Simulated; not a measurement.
Input

```yaml
crystal:
  lattice:
    - [0.0, 2.2207471934, 2.2207471934]
    - [2.2207471934, 0.0, 2.2207471934]
    - [2.2207471934, 2.2207471934, 0.0]
  atoms:
    - { symbol: Be, position: [0.125, 0.125, 0.125] }
    - { symbol: Be, position: [0.875, 0.875, 0.875] }
hamiltonian:
  xc: blyp
  pseudopotentials:
    kind: paw
    paw:
      Be: "pseudopotentials/Be.paw"
basis:
  ecutwfc: 420
  fft_grid_basis: typed
kpoints:
  mp_grid: { grid: [12, 12, 12], shift: [0, 0, 0] }
magnetization:
  spin_polarized: false
scf:
  occupations: { method: fermi_dirac, width: 0.1 }
relax:
  max_steps: 60
  f_tol: 0.01
  cell: {}
```

Output

```
Engine: dft, aarch64-unknown-linux-gnu
Pseudopotentials: kind: paw
Pseudopotential: Be, paw, valence charge 2, recommended cutoff 420 eV (normal) 
Functional definition: BLYP
  parameter beta = 0.0042
  parameter a = 0.04918
  parameter b = 0.132
  parameter c = 0.2533
  parameter d = 0.349
  exchange = b88_x(beta = beta)
  correlation = lyp_c(a = a, b = b, c = c, d = d)
Crystal: 2 atoms, lattice volume = 21.904 Å³
Basis set: ecut = 420 eV, 411 PW (Γ), exchange–correlation on 48×48×48 points (8 copies of the dense FFT grid, shifted against one another)
Bands: 6, of which v1, the nominal top of the filled ones, is band 2 counted from 1 (1 counted from 0)
Symmetry: 48 space group operations
Space group: Fd-3m (ITA 227), of the structure as read, at distance tolerance 2.8e-5 Å
k-points: 72 of 1728
Non-local potential: Be, projectors of the file, l = 0: 2, l = 1: 2, l = 2: 1
PAW form: soft (Blöchl's): semilocal exchange-correlation on the pseudo side does not see the compensation charge
PAW frozen core: Be, regenerated for the run's functional, and the local potential with it (the file was generated under x = pbe(κ = 0.804, μ = 0.2195149727645171), c = pbe(β = 0.06672455060314922))
PAW one-centre angular grid: Be, 110 points (default); XC on 64 Gauss nodes
Initial density: superposition of atomic densities (neutral atoms: chi_scale 0, normalization atom), corrected by the library's trained network
Initial wavefunctions: pseudopotential atomic-orbital guess
Functional: x = b88, c = lyp
SCF iter   1: F=—  HF=-182.462462 eV  |F-HF|=—  |Δ(HF+E_count)|=         —  Δρ=6.92e-3  dr2=1.32e-2  ethr=1.77e-3  ⟨swp⟩=5.2  Hψ=4012  notcnv=0
SCF iter   2: F=—  HF=-182.460231 eV  |F-HF|=—  |Δ(HF+E_count)|=   2.23e-3  Δρ=3.12e-3  dr2=2.54e-3  ethr=3.29e-4  ⟨swp⟩=1.0  Hψ=1008  notcnv=0
SCF iter   3: F=—  HF=-182.460022 eV  |F-HF|=—  |Δ(HF+E_count)|=   2.09e-4  Δρ=1.79e-4  dr2=2.36e-6  ethr=6.36e-5  ⟨swp⟩=2.0  Hψ=567  notcnv=0
SCF iter   4: F=—  HF=-182.460042 eV  |F-HF|=—  |Δ(HF+E_count)|=   2.02e-5  Δρ=2.16e-5  dr2=3.77e-8  ethr=5.89e-8  ⟨swp⟩=2.0  Hψ=594  notcnv=0
iter 5 did not close the SCF: its close was put off for the readings that it lacked (scf_convergence_deferred on its scf_iter line)
...
SCF iter   2: F=—  HF=-182.958041 eV  |F-HF|=—  |Δ(HF+E_count)|=   1.95e-5  Δρ=3.74e-5  dr2=6.95e-7  ethr=9.44e-8  ⟨swp⟩=1.0  Hψ=432  notcnv=0
SCF iter   3: F=-182.958041 eV  HF=-182.958041 eV  |F-HF|=1.66e-9  |Δ(HF+E_count)|=   1.55e-7  Δρ=2.22e-6  dr2=9.21e-10  ethr=1.04e-9  ⟨swp⟩=2.2  Hψ=1385  notcnv=0
SCF 7 converged in 3 iterations: F = -182.958041 eV  dr2 = 9.21e-10
relax step   7: F+E_penalty+E_count = -182.95804100 eV  Δ(F+E_penalty+E_count) = -2.863e-5 eV  max|allowed force component| = 8.095e-17 eV/Å  Δτ_max = 0.0000 Å  P = +0.005 GPa  Ω = 30.718 Å³  energy of the carried Pulay correction = -1.237e-5 eV  (3 SCF iters, dr2 threshold 4.17e-8 eV, accepted)
iter 1 solved again at ethr=3.30e-9 eV; its pass at ethr=3.10e-3 eV (dr2=1.32e-7 eV) is discarded
SCF iter   1: F=—  HF=-182.958071 eV  |F-HF|=—  |Δ(HF+E_count)|=         —  Δρ=2.90e-6  dr2=1.28e-9  ethr=3.30e-9  ⟨swp⟩=3.1  Hψ=5453  notcnv=0
SCF iter   2: F=—  HF=-182.958052 eV  |F-HF|=—  |Δ(HF+E_count)|=   1.87e-5  Δρ=1.46e-6  dr2=2.95e-10  ethr=3.20e-11  ⟨swp⟩=2.0  Hψ=610  notcnv=0
SCF iter   3: F=—  HF=-182.958052 eV  |F-HF|=—  |Δ(HF+E_count)|=   1.34e-9  Δρ=3.58e-7  dr2=2.45e-11  ethr=7.38e-12  ⟨swp⟩=2.0  Hψ=576  notcnv=0
SCF iter   4: F=-182.958052 eV  HF=-182.958052 eV  |F-HF|=1.71e-13  |Δ(HF+E_count)|=  9.47e-11  Δρ=8.81e-8  dr2=3.28e-12  ethr=1.00e-12  ⟨swp⟩=5.0  Hψ=1272  notcnv=0
SCF 8 converged in 4 iterations: F = -182.958052 eV  dr2 = 3.28e-12
relax step   8: F+E_penalty+E_count = -182.95805213 eV  Δ(F+E_penalty+E_count) = -1.113e-5 eV  max|allowed force component| = 6.245e-17 eV/Å  Δτ_max = 0.0000 Å  P = +0.005 GPa  Ω = 30.718 Å³  stress off target by 4.79e-3 GPa  SCF on the basis re-selected at this cell (its energy is not comparable with the rows above)  (4 SCF iters)
basis re-selected at this cell: Δ(F+E_penalty+E_count) = -1.113e-5 eV, ΔP = +0.000 GPa vs the last step (what re-selecting the basis moved, of the pressure what is left beyond the Pulay correction that the steps carried, after the strain that the cell walked since its last selection, with what the two solves' SCF thresholds leave and, on support functions, any second-order correction that the steps lacked; it is no measure of the basis error at this ecutwfc). This SCF's stress stands 4.79e-3 GPa from its target on what of the cell is left free (relax.cell.stress_tol is 5.00e-2 GPa) and its largest allowed force component is 6.25e-17 eV/Å (relax.f_tol is 1.00e-2 eV/Å): within both
SCF converged after 4 iterations
Free energy (F): -182.958052 eV
Harris-Foulkes:  -182.958052 eV  (|F-HF|=1.71e-13)
Internal energy: -182.923291 eV  (E = F + TS)
E sigma→0 (E₀):  -182.940672 eV
Entropy (-TS):   -0.034761 eV (-17.380 meV/atom)
Fermi energy:    2.519931 eV
--- Per-component energies (eV) ---
  E_band       = -0.716421
  E_kinetic    = 32.018176
  E_local      = -11.721658  (includes V_loc(G=0)·N_el)
  E_nonlocal   = 12.299479
  E_hartree    = 1.973966
  E_xc         = -33.672726
  E_vxc        = -33.794029  (∫ρ·V_xc dr)
  E_paw        = -121.409803  (= ΣΔE_a)
  E_vpaw       = -3.466324  (= ΣTr[D̂ρ^β])
  E_aug_tail   = -0.000001  (compensation charges beyond the density's cutoff)
  E_ewald      = -62.410575
  E_core_change = -0.000150  (= ΣΔE_core)
  E_smearing   = -0.034761  (= −TS)
  E_closure    = 0.000000  (closes the sum)
  Σ components = -182.958052   (vs F -182.958052, Δ=0.00e0)
--- Forces (eV/Å), atoms counted from 1 ---
  atom   1  Be    -0.00000000     0.00000000     0.00000000
  atom   2  Be     0.00000000    -0.00000000    -0.00000000
  max |Σ_I F_I| component: 3.24e-17 eV/Å
--- Stress (GPa, compression-positive) ---
        0.004791       0.000000      -0.000000
        0.000000       0.004791       0.000000
        0.000000       0.000000       0.004791
  P = ⅓ Tr σ = 0.0048 GPa (0.048 kbar)
--- Relaxed structure (6 steps of the walk, 6 accepted, 2 SCFs on fresh bases) ---
  F+E_penalty+E_count = -182.95805213 eV   max|allowed force component| = 6.245e-17 eV/Å   (the final SCF, on the basis selected at the relaxed cell)
  cell:  # Å, volume = 30.7180 Å³
    - [1.920318455387241e-33, 2.4857320245385366, 2.4857320245385366]
    - [2.4857320245385366, -1.7451650417564553e-33, 2.4857320245385366]
    - [2.4857320245385366, 2.4857320245385366, -4.108143701522069e-34]
  atoms:
    - { symbol: Be, position: [0.125, 0.125, 0.125] }
    - { symbol: Be, position: [0.8750000000000001, 0.8750000000000001, 0.8750000000000001] }
```

The BLYP relaxation behind this (2 atoms in its input) took 3.5 s of wall time on 2 threads (processor not recorded). The program was a development build.
